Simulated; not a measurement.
**Relaxing an invented TaSe₂ structure**

These are results of DFT PBE, scalar-relativistic, plane waves, PAW, not measurements. Cutoff 420 eV, Gaussian smearing, Γ-centred meshes. In-plane cell and atoms relax first on a coarse mesh and then on a finer one. In metals the finer mesh still leaves noise of several meV/atom or more. The steps can't lower the symmetry of their start. No spin polarisation in the relaxation; trial moments died out in a coarse test.

The guess for TaSe₂ was made by a generator: species swapped into a sheet modelled on a layer of TmS2, with Se on the S sites and Ta on the Tm sites. Its size is a rough estimate.

The sheet is periodic along a and b; c holds vacuum.

```cif
data_structure
_symmetry_space_group_name_H-M 'P 1'
_symmetry_Int_Tables_number 1
_cell_length_a 3.9087
_cell_length_b 3.9087
_cell_length_c 17.0000
_cell_angle_alpha 90.000
_cell_angle_beta 90.000
_cell_angle_gamma 120.000
_cell_volume 224.93
loop_
_atom_site_label
_atom_site_type_symbol
_atom_site_fract_x
_atom_site_fract_y
_atom_site_fract_z
_atom_site_occupancy
Ta1 Ta 0.00000 0.00000 0.50000 1
Se1 Se 0.66667 0.33333 0.58474 1
Se2 Se 0.33333 0.66667 0.41526 1
```

Formation energies are uncorrected and refer to the elements' standard structures at the same level.

Question: Where does the relaxation end?

Answer: The symmetry stays p-3m1 (No. 72). The area per atom shrinks by 19.7 %, from 4.4 to 3.5 Å². The shortest distance goes from 2.68 Å (Ta–Se) to 2.61 Å (Ta–Se). The energy falls by about 0.22 eV/atom (the start's value is from the coarse mesh). The program sets the height of the box itself, so the height of the cell differs between start and end. In-plane cell: a = 3.502 Å, b = 3.502 Å, γ = 120.0°, thickness 3.30 Å between the outermost nuclei. Ta at height 1.65 Å has 6 Se at 2.61 Å; Se at height 3.30 Å has 3 Ta at 2.61 Å.

```
Ta Se
1.0
     3.50211    0.00000    0.00000
    -1.75106    3.03292    0.00000
     0.00000    0.00000   29.56219
Ta Se
1 2
Direct
  0.00000 0.00000 0.28753
  0.66667 0.33333 0.34339
  0.33333 0.66667 0.23167
```

Question: Give its energy and gap.

Answer: The formation energy is −0.79 eV/atom and the gap on the 18×18×1 mesh of the 3-atom cell is 0 eV (a metal).

Whether it is stable depends on the other phases of the system, which aren't compared here.

The last run used Gaussian smearing of 0.10 eV. Spin–orbit coupling, which can matter for Ta, is left out. An odd number of electrons in the primitive cell allows no gap without spin; a larger cell or a magnetic state could open one. The reference form of Se is held partly by dispersion forces, which this level lacks. A structure relaxed within its symmetry needn't be a true minimum.

Wall times with 3 atoms in the input, where recorded: PBE single point (3 runs), 4.8 to 22 s each; PBE cell relaxation (2 runs), 31 s to 1.9 min each. They ran on one thread of Arm Neoverse V2. Launch command: `dft run input.yaml --threads 1 --pin off --max-ram 2560MiB --backend cpu --events-out ev --progress --plain --runs-dir out`. Each time covers all that its run computed. The hosts were shared, so the times are rough. The program was a development build.
